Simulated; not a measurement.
All numbers below come from DFT PBE, scalar-relativistic, plane waves, PAW. Settings: cutoff 420 eV, Γ-centred meshes spaced at most about 0.3 Å⁻¹, and about 0.25 Å⁻¹ or finer for metals (2π included), Gaussian smearing. No spin polarisation in the final relaxations.

Temperature and zero-point effects are left out. All come from trial cells, and lower structures may exist.

Task: These unrelaxed guesses for LuSb are each relaxed within their symmetry. Order them by the energy at which they end, lowest first.
A.

```xyz
2
Lattice="3.9070 0.0000 0.0000 0.0000 3.9070 0.0000 0.0000 0.0000 3.6845" Properties=species:S:1:pos:R:3 pbc="T T T"
Lu    0.0000    0.0000    0.0000
Sb    1.9535    1.9535    1.8423
```

B.

```xyz
2
Lattice="3.7470 0.0000 0.0000 0.0000 3.7470 0.0000 0.0000 0.0000 3.8894" Properties=species:S:1:pos:R:3 pbc="T T T"
Lu    1.8735    1.8735    1.9447
Sb    0.0000    0.0000    0.0000
```

C.

```xyz
2
Lattice="3.6718 0.0000 0.0000 -1.8359 3.1799 0.0000 0.0000 0.0000 6.1245" Properties=species:S:1:pos:R:3 pbc="T T T"
Lu    1.8359    1.0600    0.0000
Sb    0.0000    0.0000    3.0623
```

D.

```xyz
4
Lattice="4.1755 0.0000 0.0000 0.0000 4.1755 0.0000 0.0000 0.0000 6.1105" Properties=species:S:1:pos:R:3 pbc="T T T"
Lu    0.0000    0.0000    0.0000
Lu    2.0877    2.0877    0.0000
Sb    0.0000    2.0877    1.6209
Sb    2.0877    0.0000    4.4896
```

Result: C (ends in P-6m2, tungsten carbide type, 0 meV/atom), D (ends in P4/nmm, 56 meV/atom), A (ends in P4/mmm, tetragonally distorted caesium chloride type, 81 meV/atom), B (ends in P4/mmm, tetragonally distorted caesium chloride type, 105 meV/atom).

These runs have no spin–orbit coupling, which can matter for Sb. Cells relaxed within their symmetry can be saddle points. Some candidate types were left out of the draw beforehand, so a known form may be missing.

Timing: 4 of the runs behind this (PBE cell relaxation; inputs of 2 to 4 atoms) took 2.3 to 6 min of wall time each, on one thread of Arm Neoverse V2. Launch command: `dft run input.yaml --threads 1 --pin off --max-ram 2560MiB --backend cpu --events-out ev --progress --plain --runs-dir out`. The hosts were shared, so the times are rough. The program was a development build.
